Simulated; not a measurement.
Method: DFT PBE, scalar-relativistic, plane waves, PAW. All cells share a 420 eV cutoff and Γ-centred k meshes spaced at most about 0.3 Å⁻¹ (about 0.25 or finer for metals, 2π included). Collinear spin in cells that started with moments and kept them past the coarse steps, no spin elsewhere.

These are static total energies at zero pressure. All come from trial cells, and lower structures may exist.

Task: Order these relaxed structures of TiTePd3 by energy, lowest first, with the energy over the lowest of them.
A.

Space group Pm-3m (No. 221). a = 4.727 Å, b = 4.727 Å, c = 4.727 Å, α = 90.00°, β = 90.00°, γ = 90.00°
```json
{"atom": "Ti", "site": "1a", "symmetry": "m-3m", "x": "0.0000", "y": "0.0000", "z": "0.0000"}
{"atom": "Te", "site": "1b", "symmetry": "m-3m", "x": "0.5000", "y": "0.5000", "z": "0.5000"}
{"atom": "Pd", "site": "3d", "symmetry": "4/mm.m", "x": "0.5000", "y": "0.0000", "z": "0.0000"}
```

B.

Space group Pm-3m (No. 221). a = 4.914 Å, b = 4.914 Å, c = 4.914 Å, α = 90.00°, β = 90.00°, γ = 90.00°
| atom | site | symmetry | x | y | z |
| --- | --- | --- | --- | --- | --- |
| Ti | 1a | m-3m | 0.0000 | 0.0000 | 0.0000 |
| Te | 1b | m-3m | 0.5000 | 0.5000 | 0.5000 |
| Pd | 3c | 4/mm.m | 0.0000 | 0.5000 | 0.5000 |

Result: A (0 meV/atom), B (76 meV/atom). Forms: A antiperovskite type, Pm-3m, no spin; B antiperovskite type, Pm-3m, moments up to 1.9 μB. Counting Pd or Ti atoms around Te (for each partner element, those within 1.25 times its shortest distance or 1.15 times the sum of covalent radii, where it is the nearest in units of that sum or under 1.3; the shortest distance is added where it is long for a bond): A has Te 12 from 3.3 Å; B has Te 6. Even the lowest lies +0.37 eV/atom against the elements.

These runs have no spin–orbit coupling, which can matter for Te. The magnetic state reached may not be the lowest. Cells relaxed within their symmetry can be saddle points. Some candidate types were left out of the draw beforehand, so a known form may be missing.

Run times: of two of the runs behind this (PBE cell relaxation; inputs of 5 atoms), the shorter needed 38 s of wall time and the longer 2.6 min, on one thread of Arm Neoverse V2. Launch command: `dft run input.yaml --threads 1 --pin off --max-ram 2560MiB --backend cpu --events-out ev --progress --plain --runs-dir out`. The hosts were shared, and the program was a development build.
